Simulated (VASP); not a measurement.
Here is a VASP 6.6.1 calculation.

File INCAR:

```
PREC = Accurate ; ENCUT = 520
EDIFF = 1E-6 ; ISMEAR = -1
SIGMA = 0.02 ; LREAL = F
LASPH = T ; NELM = 60
ALGO = Normal ; ISIF = 2
LWAVE = F ; LCHARG = F
GGA = PE ; NBANDS = 26
```

File KPOINTS:

```
Automatic mesh
0
Gamma
  6 6 4
```

Contents of POSCAR:

```
Ga2SbAs
1.0
    4.2359171098      0.0000000000      0.0000000000
    0.0000000000      4.2359171098      0.0000000000
    0.0000000000      0.0000000000      5.9780241211
As Ga Sb
1 2 1
Direct
    0.0000000000      0.0000000000      0.0000000000
    0.0000000000      0.5000000000      0.7671041583
    0.5000000000      0.0000000000      0.2328958417
    0.5000000000      0.5000000000      0.5000000000
```

Potentials or basis: VASP PAW PBE potentials, release 64 (As, Ga_d, Sb).

Command:

```bash
$ cat potpaw_PBE.64/As/POTCAR potpaw_PBE.64/Ga_d/POTCAR potpaw_PBE.64/Sb/POTCAR > POTCAR
$ mpirun -np 1 vasp_std > vasp.out
```

**Question.** Predict the pressure.

**Answer.** 0.1 GPa.

**Question.** What does it give for the band gap on the k mesh?

**Answer.** None (metal or under the smearing width).

**Question.** Predict the largest force.

**Answer.** 0.005 eV/Å.

Forces in eV/Å, atoms in the order of the input:
```
As   0.000  0.000  0.000
Ga   0.000  0.000 -0.005
Ga   0.000  0.000  0.005
Sb   0.000  0.000  0.000
```

Spin-orbit coupling is left out, which matters for the levels of Sb.

The PBE single point behind this (4 atoms in its input) took 55 s of wall time on one MPI rank of Intel Xeon Platinum 8488C (Sapphire Rapids). The host was shared, so the time is rough.
